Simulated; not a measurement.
This is a relaxation of cell and atoms with a plane-wave code on PtS2 (anatase); the level of theory is PBEsol. It starts from a guessed cell.

Input (YAML):
```yaml
crystal:
  lattice:
    - [-2.4733157, 2.4733157, 6.208022407]
    - [2.4733157, -2.4733157, 6.208022407]
    - [2.4733157, 2.4733157, -6.208022407]
  atoms:
    - { symbol: Pt, position: [0.75, 0.25, 0.5] }
    - { symbol: Pt, position: [0.0, 0.0, 0.0] }
    - { symbol: S, position: [0.542, 0.042, 0.5] }
    - { symbol: S, position: [0.792, 0.792, 0.0] }
    - { symbol: S, position: [0.208, 0.208, 0.0] }
    - { symbol: S, position: [0.958, 0.458, 0.5] }
kpoints:
  mp_grid: { grid: [6, 6, 6] }
hamiltonian:
  xc: pbesol
scf:
  occupations: { method: fermi_dirac, width: 0.03 }
relax:
  f_tol: 0.01
  cell: {}
  max_steps: 120
```

Run as `dft run input.yaml --threads 2 --pin off --max-ram 2211MiB --backend cpu --events-out ev --progress --plain --runs-dir out`. Wall time 50 s on 2 threads of Arm Neoverse V1 (shared host); peak host memory 0.48 GiB.

Main lines of the log:
```
Pseudopotential: Pt, paw, valence charge 18, recommended cutoff 420 eV (normal)
Pseudopotential: S, paw, valence charge 6, recommended cutoff 420 eV (normal)
Functional definition: PBEsol
Crystal: 6 atoms, lattice volume = 151.905 Å³
Basis set: ecut = 420 eV, 2985 PW (Γ), FFT grids on a1+a3, a2+a3, a3
Bands: 36, of which v1, the nominal top of the filled ones, is band 30 counted from 1 (29 counted from 0)
Symmetry: 16 space group operations
Space group: I41/amd (ITA 141)
k-points: 30 of 216
relax step 1: F+E_penalty+E_count = -28305.53421914 eV  max|allowed force component| = 1.324e0 eV/Å  Δτ_max = 0.0000 Å  P = -14.535 GPa  Ω = 151.905 Å³
relax step 2: F+E_penalty+E_count = -28307.11032894 eV  max|allowed force component| = 4.967e-1 eV/Å  Δτ_max = 0.0796 Å  P = -6.559 GPa  Ω = 135.094 Å³
relax step 3: F+E_penalty+E_count = -28307.18026794 eV  max|allowed force component| = 8.362e-1 eV/Å  Δτ_max = 0.0207 Å  P = +5.191 GPa  Ω = 123.035 Å³
relax step 4: F+E_penalty+E_count = -28307.30313550 eV  max|allowed force component| = 5.547e-2 eV/Å  Δτ_max = 0.0315 Å  P = -0.264 GPa  Ω = 126.571 Å³
relax step 5: F+E_penalty+E_count = -28307.30506300 eV  max|allowed force component| = 1.833e-2 eV/Å  Δτ_max = 0.0113 Å  P = -0.091 GPa  Ω = 126.570 Å³
relax step 6: F+E_penalty+E_count = -28307.18970249 eV  max|allowed force component| = 7.683e-1 eV/Å  Δτ_max = 0.1593 Å  P = +2.352 GPa  Ω = 127.132 Å³  (rejected)
relax step 7: F+E_penalty+E_count = -28307.30761694 eV  max|allowed force component| = 2.891e-2 eV/Å  Δτ_max = 0.0113 Å  P = -0.067 GPa  Ω = 126.589 Å³
relax step 8: F+E_penalty+E_count = -28307.31076928 eV  max|allowed force component| = 2.872e-2 eV/Å  Δτ_max = 0.0521 Å  P = +0.198 GPa  Ω = 126.865 Å³
relax step 9: F+E_penalty+E_count = -28307.31251419 eV  max|allowed force component| = 8.844e-3 eV/Å  Δτ_max = 0.0235 Å  P = -0.116 GPa  Ω = 126.938 Å³
relax step 10: F+E_penalty+E_count = -28307.31293610 eV  max|allowed force component| = 1.173e-3 eV/Å  Δτ_max = 0.0062 Å  P = +0.001 GPa  Ω = 126.871 Å³
relax step 11: F+E_penalty+E_count = -28307.30973448 eV  max|allowed force component| = 1.009e-3 eV/Å  Δτ_max = 0.0000 Å  P = +0.008 GPa  Ω = 126.871 Å³  (SCF on a basis re-selected at this cell)
Free energy (F): -28307.309734 eV
Internal energy: -28307.303437 eV  (E = F + TS)
E sigma→0 (E₀):  -28307.306586 eV
Entropy (-TS):   -0.006297 eV (-1.050 meV/atom)
Fermi energy:    8.367146 eV
--- Forces (eV/Å), atoms counted from 1 ---
  atom   1  Pt      0.00000      0.00000      0.00000
  atom   2  Pt      0.00000      0.00000      0.00000
  atom   3  S       0.00000      0.00000      0.00101
  atom   4  S       0.00000      0.00000      0.00101
  atom   5  S       0.00000      0.00000    -0.00101
  atom   6  S       0.00000      0.00000    -0.00101
--- Stress (GPa, compression-positive) ---
       -0.011158       0.000000       0.000000
        0.000000      -0.011158       0.000000
        0.000000       0.000000       0.045712
  P = ⅓ Tr σ = 0.0078 GPa (0.078 kbar)
--- Relaxed structure (10 steps of the walk, 9 accepted, 1 SCFs on fresh bases) ---
  F+E_penalty+E_count = -28307.30973448 eV   max|allowed force component| = 1.009e-3 eV/Å
  cell:  # Å, volume = 126.8711 Å³
    - [-2.323376, 2.323376, 5.875757]
    - [2.323376, -2.323376, 5.875757]
    - [2.323376, 2.323376, -5.875757]
  atoms:
    - { symbol: Pt, position: [0.750000, 0.250000, 0.500000] }
    - { symbol: Pt, position: [0.000000, 0.000000, 0.000000] }
    - { symbol: S, position: [0.552174, 0.052174, 0.500000] }
    - { symbol: S, position: [0.802174, 0.802174, 0.000000] }
    - { symbol: S, position: [0.197826, 0.197826, 0.000000] }
    - { symbol: S, position: [0.947826, 0.447826, 0.500000] }
```

In 10 steps the volume changed by -16.5 %; between the first SCF and the last, each on a basis chosen for its cell, the energy fell by 296 meV an atom. At the end: the symmetry is I4_1/amd (No. 141, tetragonal); conventional cell a = 4.647 Å, c = 11.752 Å, 21.15 Å³ an atom. Pt has 6 S at 2.32–2.40 Å; S has 3 Pt at 2.32–2.40 Å.

Simulation only: spin-unpolarised, and no claim that this is the phase found in nature.

Overlapping bands make a metal at that level, for which these meshes are coarse; small forces, stresses and energy differences are uncertain. A small overlap in a semilocal functional can be an artefact that a hybrid or GW lifts.
